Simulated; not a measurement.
# Relaxing aluminium (dhcp)

Method: DFT, PBEsol, plane waves (420 eV) with PAW, scalar-relativistic. (PAW data from PBE, frozen cores regenerated.)

k-point mesh 13×13×4, Fermi-Dirac smearing 0.1 eV, no spin polarisation. Cell and atoms relax.

Starting structure:

```yaml
crystal:
  lattice:
    - [2.863481482, 0.0, 0.0]
    - [-1.431740741, 2.4798477067, 0.0]
    - [0.0, 0.0, 9.3521305203]
  atoms:
    - { symbol: Al, position: [0.0, 0.0, 0.0] }
    - { symbol: Al, position: [0.0, 0.0, 0.5] }
    - { symbol: Al, position: [0.3333333333, 0.6666666667, 0.25] }
    - { symbol: Al, position: [0.6666666667, 0.3333333333, 0.75] }
hamiltonian:
  xc: pbesol
  pseudopotentials:
    kind: paw
    paw:
      Al: "pseudopotentials/Al.paw"
basis:
  ecutwfc: 420
  fft_grid_basis: typed
kpoints:
  mp_grid: { grid: [13, 13, 4], shift: [0, 0, 0] }
magnetization:
  spin_polarized: false
scf:
  occupations: { method: fermi_dirac, width: 0.1 }
relax:
  max_steps: 60
  f_tol: 0.01
  cell: {}
```

Q: The pressure at the start is -1.8 GPa. By how much does the volume change?

A: From 16.60 to 16.24 Å³ per atom, -2.2 %. The final cell has a = 2.829 Å, c = 9.371 Å (c/a = 3.312).

Q: How much energy does the relaxation gain?

A: 2.4 meV per atom.

Path of the relaxation (the plane waves are chosen anew near the end, which can shift the energy a little):

```tsv
step	E − E(final) (meV/atom)	V (Å³/atom)	P (GPa)	max force (eV/Å)
0	2.35	16.602	-1.75	0.000
1	0.15	16.120	0.60	0.000
2	-0.05	16.234	0.01	0.000
3	-0.09	16.244	-0.03	0.000
4	-0.12	16.244	0.00	0.000
5	0.00	16.244	-0.01	0.000
```

Timing: the PBEsol relaxation behind this (4 atoms in its input) needed 9.2 s of wall time on 2 threads of Arm Neoverse V1. The host was shared, so the time is rough. The program was a development build.
